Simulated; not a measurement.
Computed with an electronic-structure code, DFT PBE, scalar-relativistic, plane waves, PAW. Settings: cutoff 420 eV, Γ-centred meshes spaced at most about 0.3 Å⁻¹, and about 0.25 Å⁻¹ or finer for metals (2π included), Gaussian smearing. No spin polarisation.

Each guess is relaxed in cell and atoms at zero pressure, on a coarse mesh first where it starts far from rest and then on a converged one. The steps can't lower the symmetry of the start, but it can rise. Energies are static (0 K, no zero-point motion).

Two unrelaxed guesses for Ga2N:

A.

```yaml
crystal:
  lattice:
    - [3.64646, 0.00000, 0.00000]
    - [-1.82323, 3.15792, 0.00000]
    - [0.00000, 0.00000, 4.54307]
  atoms:
    - { symbol: Ga, position: [0.66667, 0.33333, 0.59503] }
    - { symbol: Ga, position: [0.33333, 0.66667, 0.40497] }
    - { symbol: N, position: [0.00000, 0.00000, 0.00000] }
```

B.

```yaml
crystal:
  lattice:
    - [0.00000, 2.88627, 2.88627]
    - [2.88627, 0.00000, 2.88627]
    - [2.88627, 2.88627, 0.00000]
  atoms:
    - { symbol: Ga, position: [0.50000, 0.50000, 0.50000] }
    - { symbol: Ga, position: [0.75000, 0.75000, 0.75000] }
    - { symbol: N, position: [0.00000, 0.00000, 0.00000] }
```

Problem. Which guess leads to the lower structure, and by how much?

Solution. A ends lower, by 0.92 eV/atom. A: P-3m1 at 17.4 Å³/atom → P-3m1 (anti-cadmium iodide type) at 12.9 Å³/atom; B: F-43m at 16.0 Å³/atom → F-43m at 15.9 Å³/atom. Counting N atoms around Ga (those within 1.25 times the shortest such distance or 1.15 times the sum of covalent radii; the shortest distance is added where it is long for a bond; a slash parts the counts of unlike sites), the end of A has Ga 3 and the end of B has Ga 4 from 2.5 Å/6 from 2.9 Å. End of A. Conventional cell: a = 3.156 Å, c = 4.497 Å. Ga is surrounded by 3 N at 2.19 Å; N has 6 Ga at 2.19 Å. End of B. Conventional cell: a = 5.761 Å. Ga on its first site has 4 Ga at 2.49 Å and 6 N at 2.88 Å; Ga on its second site is surrounded by 4 Ga at 2.49 Å and 4 N at 2.49 Å; around N lie 4 Ga at 2.49 Å and 6 Ga at 2.88 Å.

Ends held by symmetry can be saddle points. Neither end is the lowest form computed: that has space group C222 (No. 21) and lies 103 meV/atom below the better end. Even the lowest of the cells shown lies +0.14 eV/atom against the elements. In P-3m1, F-43m an odd number of electrons in the primitive cell allows no gap without spin; a larger cell or a magnetic state could open one. Some candidate types were left out of the draw beforehand, so a known form may be missing.
